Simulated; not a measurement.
A crystal relaxed with r2SCAN+rVV10 in a PAW code has space group R-3m:H (No. 166) and a = 3.771 Å, c = 28.066 Å.

```json
{"atom": "As", "site": "6c", "x": "0.6667", "y": "0.3333", "z": "0.7290"}
{"atom": "Xx", "site": "6c", "x": "0.3333", "y": "0.6667", "z": "0.8858"}
{"atom": "Xx", "site": "3a", "x": "0.0000", "y": "0.0000", "z": "0.0000"}
```

With r2SCAN the gap is 0.57 eV and direct, at Γ. HSE06 gives a direct gap of 0.80 eV at Γ. With LDA the valence top lies at k = (0.367, -0.477, -0.477) and the conduction bottom at Γ, 0.29 eV higher; the smallest vertical gap, at Γ, is 0.33 eV. Meshes: r2SCAN 8×8×8, HSE06 4×4×4, LDA 8×8×8.

Question: Which element is Xx?
A. O
B. Se
C. Te
D. S

Answer: B. Xx is Se: tetradymite As2Se3. Around As lie 6 Se at 2.62–2.79 Å; around Se lie 3 As at 2.62 Å; around Se lie 6 As at 2.79 Å.

These are computed values for a spin-unpolarised cell that may be hypothetical; none is a measurement.

Spin-orbit coupling is left out.

Where an edge lies off the special points, it is a point of the mesh or the k point where a search put PBE's edge or least direct gap, reused for the other functionals, whose own edges may lie a little apart.

Coordinates of k points refer to the reciprocal vectors of the primitive cell of the runs.

Cost: 5 of the runs behind this (inputs of 5 atoms) needed 9.2 s to 2.7 min of wall time each (median 21 s), on 2 threads (processor not recorded). Among them: LDA single point, 9.2 s; PBE band structure, 12 s; r2SCAN single point, 21 s; r2SCAN+rVV10 relaxation, 2.7 min. The times give a sense of scale, and aren't a controlled comparison. The program was a development build.
